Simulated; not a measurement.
**CaTiV₂Cl: start and end of a relaxation**

The cell of CaTiV₂Cl is invented: random cell by space group and Wyckoff sites (P4/mmm, No. 123). Its size is a rough estimate.

start.cif

```cif
data_structure
_symmetry_space_group_name_H-M 'P 1'
_symmetry_Int_Tables_number 1
_cell_length_a 3.5464
_cell_length_b 3.5464
_cell_length_c 8.4062
_cell_angle_alpha 90.000
_cell_angle_beta 90.000
_cell_angle_gamma 90.000
_cell_volume 105.73
loop_
_atom_site_label
_atom_site_type_symbol
_atom_site_fract_x
_atom_site_fract_y
_atom_site_fract_z
_atom_site_occupancy
Ca1 Ca 0.50000 0.50000 0.00000 1
Ti1 Ti 0.50000 0.50000 0.50000 1
V1 V 0.00000 0.00000 0.62380 1
V2 V 0.00000 0.00000 0.37620 1
Cl1 Cl 0.00000 0.00000 0.00000 1
```

All numbers below come from DFT PBE, scalar-relativistic, plane waves, PAW. Cutoff 420 eV, Gaussian smearing, Γ-centred meshes. Cell and atoms relax first on a coarse mesh, the cell is then made exact in the group found at 0.06 to 0.08 Å, and last on a converged mesh; the steps can't lower the symmetry of their start. Collinear spin, starting moments Ti 1.0; V 2.0 (×2) μB.

end.cif

```cif
data_structure
_symmetry_space_group_name_H-M 'P 1'
_symmetry_Int_Tables_number 1
_cell_length_a 3.6369
_cell_length_b 3.6369
_cell_length_c 7.3075
_cell_angle_alpha 90.000
_cell_angle_beta 90.000
_cell_angle_gamma 90.000
_cell_volume 96.66
loop_
_atom_site_label
_atom_site_type_symbol
_atom_site_fract_x
_atom_site_fract_y
_atom_site_fract_z
_atom_site_occupancy
Ca1 Ca 0.50000 0.50000 0.00000 1
Ti1 Ti 0.50000 0.50000 0.50000 1
V1 V 0.00000 0.00000 0.65597 1
V2 V 0.00000 0.00000 0.34403 1
Cl1 Cl 0.00000 0.00000 0.00000 1
```

The symmetry stays P4/mmm (No. 123). The volume per atom shrinks by 8.6 %, from 21.1 to 19.3 Å³. The shortest distance goes from 2.08 Å (V–V) to 2.28 Å (V–V). The ratio c/a of the conventional cell changes by a factor of 0.85.

| Quantity | Value |
| --- | --- |
| Volume per atom | 19.33 Å³ |
| Density | 3.87 g/cm³ |
| Formation energy | −0.07 eV/atom |
| Gap on the 8×8×4 mesh of the 5-atom cell | 0 eV (a metal) |
| Net moment per atom | 0.54 μB |
| Moment by site | Ti 0.2; V 0.9 (×2) μB |

The zero of energy is the elements' standard structures at the same level (Cl₂ as a molecule); no fitted shifts are applied.

The last run used collinear spin and Gaussian smearing of 0.10 eV. No Hubbard U is applied to the 3d shell of V. Another magnetic order may lie lower. Symmetry constrained the relaxation, so the result can be a saddle point. Another cell of the same search, in P4mm, lies 204 meV/atom lower, so this cell isn't the stable form at this level. Site moments count only spheres around the atoms; the net moment includes the space between them.

Cost: 3 of the runs behind this (PBE cell relaxation; inputs of 5 atoms) took 15 s to 1.8 min of wall time each, on one thread of AMD EPYC 9R45 (Zen 5). Launch command: `dft run input.yaml --threads 1 --pin off --max-ram 2560MiB --backend cpu --events-out ev --progress --plain --runs-dir out`. The hosts were shared, and the program was a development build.
